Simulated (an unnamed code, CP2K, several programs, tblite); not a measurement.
Energy against volume for BaO (CsCl type), at fixed shape and fractional coordinates, computed by several methods (PBE and r2SCAN, where shown, with plane waves in the unnamed code); the cell shown is that of r2SCAN. The symmetry is Pm-3m (No. 221, cubic); a = 3.319 Å in the conventional setting, 18.28 Å³ an atom. Ba has 8 O at 2.87 Å; O has 8 Ba at 2.87 Å. The calculation is spin-unpolarised, and the structure need not be a phase that has been made. Energies count from each curve's lowest point; fits are third-order Birch-Murnaghan.

```cif
data_structure
_symmetry_space_group_name_H-M 'Pm-3m'
_symmetry_Int_Tables_number 221
_cell_length_a 3.3189
_cell_length_b 3.3189
_cell_length_c 3.3189
_cell_angle_alpha 90.000
_cell_angle_beta 90.000
_cell_angle_gamma 90.000
_cell_volume 36.56
loop_
_atom_site_label
_atom_site_type_symbol
_atom_site_symmetry_multiplicity
_atom_site_Wyckoff_symbol
_atom_site_fract_x
_atom_site_fract_y
_atom_site_fract_z
_atom_site_occupancy
Ba1 Ba 1 a 0.00000 0.00000 0.00000 1
O1 O 1 b 0.50000 0.50000 0.50000 1
```

**Question.** PBE, on the shape of its own relaxed cell, gives

| V (Å³/atom) | E (meV/atom) |
| --- | --- |
| 17.504 | 17.77 |
| 18.063 | 4.18 |
| 18.622 | 0.00 |
| 19.180 | 3.79 |
| 19.739 | 14.30 |

What equilibrium volume and bulk modulus follow?

**Answer.** V₀ = 18.62 Å³ an atom and B₀ = 76 GPa.

**Question.** PBE/DZVP (CP2K), on the shape of the cell shown, gives
```tsv
V (Å³/atom)	E (meV/atom)
16.086	200.27
17.182	81.31
18.279	19.84
19.376	0.00
20.473	6.92
```
What equilibrium volume and bulk modulus follow?

**Answer.** V₀ = 19.58 Å³ an atom and B₀ = 67 GPa.

GFN2-xTB (tblite), on the shape of the cell shown, as a cluster of 54 atoms at the zone centre:
```csv
V (Å³/atom),E (meV/atom)
16.086,0.00
17.182,22.01
18.279,73.04
19.376,145.09
20.473,229.31
```
This method gives a far smaller gap than DFT in a full basis, or none.
The lowest point is an end point, so the minimum isn't bracketed.

PBE/SZV (CP2K), on the shape of the cell shown:
```
V (Å³/atom)  E (meV/atom)
     16.086       1178.58
     17.182        771.82
     18.279        453.75
     19.376        202.94
     20.473          0.00
```
The lowest point is an end point, so the minimum isn't bracketed.

light PBE (260 eV, its own mesh), on the shape of the cell shown:
```csv
V (Å³/atom),E (meV/atom)
16.817,48.85
17.548,0.00
18.279,8.31
19.010,12.03
19.741,38.16
20.473,50.45
```
The points scatter about a smooth fit, as a low cutoff and a light mesh can make them, so no fit is quoted.

The runs are scalar-relativistic, without spin-orbit coupling.

Wall-clock times, where recorded: PBE single point in the unnamed code (11 runs, 2 atoms), 0.34 to 0.61 s each on 2 threads. They ran on Arm Neoverse V1. The hosts were shared, and the unnamed code was a development build.
